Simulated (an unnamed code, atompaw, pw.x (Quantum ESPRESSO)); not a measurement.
Equation-of-state test of one PAW (atompaw) potential (Li (Z = 3))

```
Element                 : Li (Z = 3)
Generator               : atompaw 4.2.0.5
Type                    : PAW
Functional              : PBE
Relativity              : scalar-relativistic
Frozen core             : [He]
Valence charge          : 1
Reference configuration : 2s1 2p0
Partial waves           : 2s (bound); 2s channel at 2.25 Ry; 2p (bound, empty); 2p channel at 2.7 Ry; 3d channel at 0.4 Ry; 3d channel at 3.05 Ry
Local potential         : troulliermartins scheme with l = 3 at 0 Ry, radius 2.00 bohr
Core correction         : smooth core density matched at 1.60 bohr
Augmentation charge     : besselshape compensation charge, radius 2.65 bohr; PAW radius 3.00 bohr; waves and projectors: bloechl
```

Crystal test: diamond Li in pw.x 7.5, no spin, 8³ k-points, Fermi–Dirac smearing 0.01 Ry, cutoffs 40/400 Ry. The reference is all-electron LAPW (unnamed code) with the same functional, mesh and smearing; V0 and B0 come from Birch–Murnaghan fits to the pressures at five volumes. Errors are pseudo minus all-electron; Δ is the rms difference of the E(V) curves that follow from these fits, minima aligned, over ±6 % about the mean V0. Mesh and smearing are coarse, so the numbers serve the comparison and aren't converged zero-temperature values; the lattice is a test structure that the element need not adopt.

```json
{"V (Å³/atom)": "24.857", "P all-electron (GPa)": "0.28", "P pseudo (GPa)": "0.30"}
{"V (Å³/atom)": "25.511", "P all-electron (GPa)": "0.12", "P pseudo (GPa)": "0.15"}
{"V (Å³/atom)": "26.165", "P all-electron (GPa)": "-0.02", "P pseudo (GPa)": "0.00"}
{"V (Å³/atom)": "26.819", "P all-electron (GPa)": "-0.14", "P pseudo (GPa)": "-0.12"}
{"V (Å³/atom)": "27.473", "P all-electron (GPa)": "-0.26", "P pseudo (GPa)": "-0.24"}
```

All-electron: a0 = 5.932 Å (V0 = 26.09 Å³/atom), B0 = 5.4 GPa.

Pseudopotential: mean pressure error (GPa): +0.02; a0 (Å): 5.939; a0 error (%): +0.13; B0 error (%): +0.3; Δ (meV/atom): 0.1. The largest radius (3.00 bohr) exceeds half the bond length (2.43 bohr), so the spheres overlap, which is one possible source of error among others.

At the middle volume, how do free energy and pressure move when the wave cutoff is lowered (ecutrho held at 400 Ry)?

| cutoff (Ry) | shift of F (meV/atom) | shift of P (GPa) |
| --- | --- | --- |
| 18 | +1.3 | -0.01 |
| 24 | +0.5 | -0.00 |
| 32 | +0.1 | +0.00 |

The run at the middle volume (29 k-points, 7 iterations) took about 9.6 s on one core of a shared host (Intel(R) Xeon(R) 6975P-C, 192 threads, 1512 GiB, load 53).
